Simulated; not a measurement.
**What DFT gives for Sb2Au**

```xyz
12
Lattice="6.5181 -0.2373 -0.0269 -0.2373 6.3924 -0.0535 -0.0269 -0.0535 6.5527" Properties=species:S:1:pos:R:3 pbc="T T T"
Sb    6.2515    6.1488   -0.0618
Au    2.9964    6.2352    3.2195
Au    3.1340    3.1394   -0.0227
Au   -0.1301    3.2097    3.2132
Au    2.4280    2.3360    2.5396
Sb    0.5811    3.8557    5.7557
Sb    5.7048    0.4844    4.0039
Sb    3.7682    5.5069    0.7366
Sb    3.8461    3.7176    3.9440
Sb    5.6650    2.2944    0.7393
Sb    0.5410    5.6075    2.4728
Sb    2.4341    0.6545    5.8367
```

Level: PBE, no spin polarisation; 420 eV; 3×3×3 (shifted by 0, 0.5, 0.5 steps) mesh; fermi-dirac occupations (width 0.1 eV); the program, fixed geometry.

**Formation energy.** 0.35 eV an atom against the elements' usual phases (free molecules for gases, crystals otherwise, with no correction for O₂ or N₂), so at this geometry it isn't bound against them. Relaxing would lower it.
**Contacts.** Au–Sb at 2.43 Å: least valence density 0.67 e/Å³ and ELF 0.41 there. Sb–Sb at 2.54 Å: least valence density 0.59 e/Å³ and ELF 0.66 there. Au–Au at 2.72 Å: least valence density 0.39 e/Å³ and ELF 0.25 there. These are pseudo-fields; inside the PAW spheres they differ from the all-electron ones.
**Charges.** Bader charges in e: Sb +0.21 to +0.58, Au -0.64 to -0.39. In the mean Sb gives up most and Au takes most.
**At the Fermi level.** It is a metal, with about 5.1 states/eV a cell as the mean within 0.25 eV of the Fermi level, mostly Sb p (65 %) and Au d (13 %).
**Forces.** The largest is on Sb6: 3.18 eV/Å, components (2.31, -0.03, -2.19). It makes 146° with the line to a nearest neighbour, Sb10 at 2.54 Å, pointing away from it.
**Stress.** The pressure is 19.6 GPa (compression positive), so with the atoms held at these fractions the cell would first expand; the forces are large, so a full relaxation may end otherwise. The principal stresses 17.7, 18.4, 22.9 GPa differ, so its shape would change too.

Origin: a cell with a point defect, so it need not be a known compound. Caveats: the k mesh is coarse if the cell is a metal; atoms or cell far from equilibrium.

Timing: the run behind this (12 atoms in its input) took 2.7 min of wall time on 2 threads (processor not recorded). The program was a development build.
